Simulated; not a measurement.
Method: DFT PBE, scalar-relativistic, plane waves, PAW. Settings: cutoff 420 eV, Γ-centred meshes spaced at most about 0.3 Å⁻¹, and about 0.25 Å⁻¹ or finer for metals (2π included), Gaussian smearing. Cells run with spin keep no moment; the others have no spin polarisation.

Temperature and zero-point effects are left out.

Two relaxed structures of Ca3TiN3:

A.

Space group P6_3/m (No. 176). a = 7.519 Å, b = 7.519 Å, c = 4.976 Å, α = 90.00°, β = 90.00°, γ = 120.00°
```tsv
atom	site	symmetry	x	y	z
Ca	6h	m..	0.0921	0.3475	0.7500
Ti	2c	-6..	0.6667	0.3333	0.7500
N	6h	m..	0.3888	0.2725	0.7500
```

B.

Space group Cmcm (No. 63). a = 8.845 Å, b = 10.575 Å, c = 5.007 Å, α = 90.00°, β = 90.00°, γ = 90.00°
```
atom  site  symmetry       x       y       z
  Ca    4c       m2m  0.5000  0.6034  0.7500
  Ca    8g       ..m  0.7260  0.8866  0.7500
  Ti    4c       m2m  0.5000  0.1915  0.7500
   N    4c       m2m  0.5000  0.3726  0.7500
   N    8g       ..m  0.6985  0.1212  0.7500
```

Question: Which would you expect to be lower, and how large is the difference?

Answer: B is lower, by 30 meV/atom. A has space group P6_3/m (No. 176), 17.4 Å³/atom and no gap on its mesh; B has space group Cmcm (No. 63), 16.7 Å³/atom and no gap. Counting N atoms around Ca and Ti (those within 1.25 times the shortest such distance or 1.15 times the sum of covalent radii; a plus sign parts nearer from farther groups; a slash parts the counts of unlike sites), A has Ca 4, Ti 3 and B has Ca 4+1/5, Ti 3. The denser one is the lower, and pressure would at first widen the difference. Origin: A, invented, matching a Materials Project cell; B, invented.

The k mesh leaves some 4 meV/atom of noise in the energy of each metallic cell. Cells relaxed within their symmetry can be saddle points.
